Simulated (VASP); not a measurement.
# PbO: optical spectrum of independent particles, by functional

PbO, P4/nmm (no. 129), 4 atoms in the cell.

| Functional | ε at zero frequency, electronic | Refractive index at 1064 nm | Direct gap on the mesh (eV) | Time (s) |
|---|---|---|---|---|
| PBE | 6.97 | 2.72 | 2.11 | 19 |
| DDH | 4.66 | 2.19 | 3.73 | 2951 |

Limits: The 6×6×4 mesh is coarse for a spectrum: peaks stand apart that a denser mesh merges; spin-orbit coupling is left out, which can matter with atoms this heavy; the pull between electron and hole is left out; ε and the spectrum are means over the tensor's diagonal, which can differ by direction here.

## Input of the first row

INCAR:
```
SYSTEM = PbO
ALGO = Normal ; CSHIFT = 0.1
EDIFF = 1E-7 ; ENCUT = 460
GGA = PE ; ISMEAR = 0
KPAR = 4 ; LASPH = .TRUE.
LCHARG = .FALSE. ; LOPTICS = .TRUE.
LWAVE = .TRUE. ; NBANDS = 44
NEDOS = 2000 ; PREC = Accurate
SIGMA = 0.02
```

KPOINTS:
```
k-points
0
Gamma
  6 6 4
```

POSCAR:
```
PbO
1.0
    3.9900000000      0.0000000000      0.0000000000
    0.0000000000      3.9900000000      0.0000000000
    0.0000000000      0.0000000000      5.0100000000
Pb O
2 2
Direct
    0.5000000000      0.0000000000      0.7600000000
    0.0000000000      0.5000000000      0.2400000000
    0.5000000000      0.5000000000      0.0000000000
    0.0000000000      0.0000000000      0.0000000000
```

Commands:
```
cat potpaw_PBE.64/Pb_d/POTCAR potpaw_PBE.64/O/POTCAR > POTCAR
mpirun -np 4 vasp_std > vasp.out
```

VASP 6.6.1 took 19 s on 4 cores (Intel Xeon Platinum 8488C (Sapphire Rapids)), a shared host.
